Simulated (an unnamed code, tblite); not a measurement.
## A script for ZnCdS₂ (GFN1-xTB)

These are simulated results from tblite 0.8.0, not measurements. The cell was built from a prototype and was relaxed with r2SCAN in plane waves (unnamed code). It may be hypothetical. All runs are without spin polarisation.

It is trigonal, R3m (No. 160); a = 3.967 Å, c = 19.698 Å in the conventional setting, 22.37 Å³ an atom. Around Zn lie 4 S at 2.32–2.40 Å; around Cd lie 4 S at 2.50–2.53 Å; around S lie 3 Zn at 2.40 Å and 1 Cd at 2.53 Å; around S lie 1 Zn at 2.32 Å and 3 Cd at 2.50 Å.

tblite solves periodic systems at the zone centre alone, so the script builds a cluster of 3×3×1 conventional cells (108 atoms), which folds in a coarse mesh of k points.

The script, run.py:

```python
import json
from ase import Atoms
from ase.build import make_supercell
from ase.units import Bohr, GPa, Hartree
from tblite.interface import Calculator

atoms = Atoms(['Zn', 'Cd', 'S', 'S'],
              cell=[[1.983579, 1.14522, 6.565918], [-1.983579, 1.14522, 6.565918], [-0.0, -2.290439, 6.565918]],
              scaled_positions=[[1.000213, 0.000213, 0.000213], [0.497995, 0.497995, 0.497995], [0.369437, 0.369437, 0.369437], [0.882355, 0.882355, 0.882355]],
              pbc=True)
cluster = make_supercell(atoms, [[0, 3, -3], [3, -3, 0], [-1, -1, -1]])
calc = Calculator('GFN1-xTB', cluster.numbers, cluster.positions / Bohr, lattice=cluster.cell[:] / Bohr, periodic=cluster.pbc)
calc.set('temperature', 0.02 / Hartree)
calc.set('max-iter', 150)
res = calc.singlepoint()
levels = res.get('orbital-energies') * Hartree
nv = round(res.get('orbital-occupations').sum() / 2)
cells = len(cluster) // len(atoms)
out = {'energy_per_cell': res.get('energy') * Hartree / cells, 'homo': levels[nv - 1], 'lumo': levels[nv],
       'stress': (-res.get('virial') * Hartree / cluster.get_volume() / GPa).tolist(), 'charges': res.get('charges')[:len(atoms)].tolist(), 'electrons': 2 * nv / cells}
json.dump(out, open('results.json', 'w'))
for key, value in out.items():
    print(key, value)
```

Command: `python run.py`.

The log:

```
------------------------------------------------------------
  cycle        total energy    energy error   density error
------------------------------------------------------------
      1     -236.8290847734  -2.3636307E+02   7.2015649E-01
      2     -228.2261911050   8.6028937E+00   5.4499808E-01
      3     -243.3774293825  -1.5151238E+01   3.5944798E-01
      4     -248.1960957529  -4.8186664E+00   4.9892193E-02
      5     -248.2363889805  -4.0293228E-02   2.8157301E-02
      6     -247.9948480282   2.4154095E-01   4.4011863E-02
      7     -248.2093666567  -2.1451863E-01   2.6196794E-02
      8     -248.1049971917   1.0436946E-01   2.9655829E-02
      9     -248.2311094608  -1.2611227E-01   1.5313668E-02
     10     -248.1981264495   3.2983011E-02   2.0937365E-02
     11     -248.2582062944  -6.0079845E-02   5.3141613E-03
     12     -248.2618855678  -3.6792734E-03   1.8419760E-03
     13     -248.2620211320  -1.3556419E-04   1.4140787E-03
     14     -248.2618279077   1.9322426E-04   1.7329118E-03
     15     -248.2623666896  -5.3878188E-04   1.7000761E-04
     16     -248.2623683287  -1.6391296E-06   1.3187023E-04
     17     -248.2623704826  -2.1538884E-06   5.3794356E-05
     18     -248.2623707536  -2.7101336E-07   2.1444364E-05
     19     -248.2623707534   2.4775204E-10   1.9828912E-05
------------------------------------------------------------

energy_per_cell -250.2060446627713
homo -11.577668488540073
lumo -11.577668284343686
stress [[5.721449361428757, -5.358486651976558e-05, 2.028188938821109e-09], [-5.358486651960789e-05, 5.721394430279552, 2.0761330657020293e-06], [2.028188878239302e-09, 2.076133065606971e-06, 5.686214190223381]]
charges [0.3244981139180847, 0.11363827691235906, -0.23958664865475232, -0.19847839052822597]
electrons 16.0
```

The cycle table is in hartree for the whole cluster, and the lines after it are in eV (the energy for one cell). The printed stress is in GPa and positive in compression, and the pressure is its mean diagonal.

GFN1-xTB gives no gap at the points read. On the same cell, plane-wave PBE (unnamed code, 8×8×8 k points and the special points) gives a gap of 1.34 eV and r2SCAN a gap of 1.83 eV; on shared hosts these took about 14 and 34 core-seconds on the 4-atom cell. Semilocal gaps usually lie below measured ones. This method closes a gap that PBE finds, a failure in kind.

The same script was run on cells scaled at fixed shape and fractional coordinates:

```tsv
volume (Å³/atom)	energy (meV/atom)	pressure (GPa, positive in compression)	gap (eV)
19.69	180.8	17.09	0.00
21.03	66.8	10.48	0.00
22.37	0.0	5.71	0.00
23.72	-32.3	2.17	0.00
25.06	-38.8	-0.49	0.00
```

A Birch-Murnaghan fit puts the minimum at 24.79 Å³/atom, 10.8 % above the given cell, with a bulk modulus of 44.3 GPa at fixed shape.

xTB was fitted mostly to molecules, and a small cluster samples few k points, so gaps, pressures and kinks along a curve can be far from a solid's.

The runs are scalar-relativistic, without spin-orbit coupling.
